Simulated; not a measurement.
All numbers below come from DFT PBE, scalar-relativistic, plane waves, PAW. All cells share a 420 eV cutoff and Γ-centred k meshes spaced about 0.3 Å⁻¹ or finer (0.25 for metals, 2π included). No spin polarisation in the final relaxations.

These are static total energies at zero pressure. All come from trial cells, and lower structures may exist.

Question: These unrelaxed guesses for SnBiO2 are each relaxed within their symmetry. Order them by the energy at which they end, lowest first.
A.

```
Sn Bi O
1.0
     1.62500    0.93819    8.03333
    -1.62500    0.93819    8.03333
     0.00000   -1.87639    8.03333
Sn Bi O
1 1 2
Direct
  0.50000 0.50000 0.50000
  0.00000 0.00000 0.00000
  0.12300 0.12300 0.12300
  0.87700 0.87700 0.87700
```

B.

```
Sn Bi O
1.0
     3.97138    0.00000    0.00000
    -1.98569    3.43932    0.00000
     0.00000    0.00000   12.79725
Sn Bi O
2 2 4
Cartesian
  0.0000 0.0000 0.0000
  0.0000 0.0000 6.3986
  0.0000 2.2929 3.1993
  1.9857 1.1464 9.5979
  0.0000 2.2929 1.1582
  1.9857 1.1464 7.5568
  0.0000 2.2929 5.2405
  1.9857 1.1464 11.6391
```

C.

```
Sn Bi O
1.0
     3.25000    0.00000    0.00000
    -1.62500    2.81458    0.00000
     0.00000    0.00000   16.10000
Sn Bi O
2 2 4
Direct
  0.00000 0.00000 0.14300
  0.00000 0.00000 0.85700
  0.33333 0.66667 0.39800
  0.66667 0.33333 0.60200
  0.66667 0.33333 0.20500
  0.33333 0.66667 0.08100
  0.33333 0.66667 0.79500
  0.66667 0.33333 0.91900
```

D.

```
Sn Bi O
1.0
     3.85000    0.00000    0.00000
     0.00000    3.85000    0.00000
     0.00000    0.00000    9.90000
Sn Bi O
2 2 4
Direct
  0.00000 0.50000 0.11800
  0.50000 0.00000 0.88200
  0.00000 0.50000 0.61800
  0.50000 0.00000 0.38200
  0.00000 0.00000 0.50000
  0.50000 0.50000 0.50000
  0.50000 0.50000 0.00000
  0.00000 0.00000 0.00000
```

Answer: C (ends in P-3m1, 0 meV/atom), A (ends in R-3m, 52 meV/atom), B (ends in P6_3/mmc, 76 meV/atom), D (ends in P4/nmm, 123 meV/atom).

No dispersion correction is applied, so the spacing and binding between layers, chains or molecules are poorly described (P-3m1, R-3m), and this can change margins and order among such cells. Spin–orbit coupling, which can matter for Bi, is left out. In R-3m an odd number of electrons in the primitive cell allows no gap without spin; a larger cell or a magnetic state could open one. With atoms moved at random, P-3m1 (by 41 meV/atom) fell into a lower structure; R-3m came back. Without a clear test, and held by symmetry: P6_3/mmc and P4/nmm. Some structure types and database cells were kept out of the candidates from the start, so a known form may be missing.

Cost: 8 of the runs behind this (PBE cell relaxation; inputs of 4 to 8 atoms) needed 18 s to 2.3 min of wall time each (median 42 s), on one thread of Intel Xeon 6975P-C (Granite Rapids). Launch command: `dft run input.yaml --threads 1 --pin off --max-ram 2560MiB --backend cpu --events-out ev --progress --plain --runs-dir out`. The hosts were shared with other jobs. The program was a development build.
